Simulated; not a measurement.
Computed with DFT PBE, scalar-relativistic, plane waves, PAW. Settings: cutoff 420 eV, Γ-centred meshes spaced at most about 0.3 Å⁻¹ (2π included), Gaussian smearing. Spin is collinear in cells that carry moments; the others ran without spin or lost their moments.

These are static total energies at zero pressure.

Compare these two cells of ScAgC6N6, each relaxed at this level.

1. (no moments)

```xyz
14
Lattice="5.4106 -5.4108 0.0000 5.4106 5.4108 0.0000 -5.3602 0.0000 6.0989" Properties=species:S:1:pos:R:3 pbc="T T T"
Sc    2.7305    0.0000    3.0494
Ag   -2.6801    0.0000    3.0494
C     8.1193    0.0000    0.2658
C     2.7305   -3.3934    3.0494
C    -0.6627    0.0000    3.0502
C    -2.6582    0.0000    5.8331
C     2.7305    3.3934    3.0494
C     6.1237    0.0000    3.0487
N     2.7415    0.0000    5.1887
N     2.7305   -2.2328    3.0494
N     0.4979    0.0000    3.0535
N     2.7195    0.0000    0.9102
N     2.7305    2.2328    3.0494
N     4.9631    0.0000    3.0454
```

2. (parallel moments up to 0.7 μB)

```xyz
14
Lattice="0.0000 5.5812 5.5812 5.5812 0.0000 5.5812 5.5812 5.5812 0.0000" Properties=species:S:1:pos:R:3 pbc="T T T"
Sc    5.5812    5.5812    5.5812
Ag    0.0000    0.0000    0.0000
C     2.2168    5.5812    5.5812
C     5.5812    2.2168    5.5812
C     5.5812    5.5812    2.2168
C     8.9456    5.5812    5.5812
C     5.5812    8.9456    5.5812
C     5.5812    5.5812    8.9456
N     3.3826    5.5812    5.5812
N     5.5812    3.3826    5.5812
N     5.5812    5.5812    3.3826
N     7.7797    5.5812    5.5812
N     5.5812    7.7797    5.5812
N     5.5812    5.5812    7.7797
```

Problem. Which magnetic state is lower, and by how much?

Solution. Cell 1 is lower, by 45 meV/atom. The two are one arrangement of atoms in two magnetic states, so this is the energy between those states, with the strain that each brings. Cell 1 has space group C2/m (No. 12), 25.5 Å³/atom and a gap of 1.54 eV on its mesh; cell 2 has space group Fm-3m (No. 225), 24.8 Å³/atom and a gap of 0.67 eV. Even the lower one lies +0.33 eV/atom against the reference forms of the elements (uncorrected), so neither is stable at this level. In cell 1, Sc is surrounded by 6 N at 2.14–2.23 Å; around Ag lie 4 C at 2.02 Å; C on a site of symmetry m has 1 N at 1.18 Å; around N on a site of symmetry m lie 1 C at 1.18 Å and 1 Sc at 2.14 Å; 4 more sites not described. In cell 2, Sc has 6 N at 2.20 Å; around Ag lie 6 C at 2.22 Å; C has 1 N at 1.17 Å and 1 Ag at 2.22 Å; N has 1 C at 1.17 Å and 1 Sc at 2.20 Å. Origin: cell 1, invented, then shaken at random and relaxed again; cell 2, invented. Shaken at random and relaxed again, cell 2 falls into cell 1, 45 meV/atom lower, so it is a saddle point or a shallow minimum.

Kohn–Sham gaps at this level usually fall short of measured ones. Another magnetic order may lie lower. Cells without such a test can be saddle points.
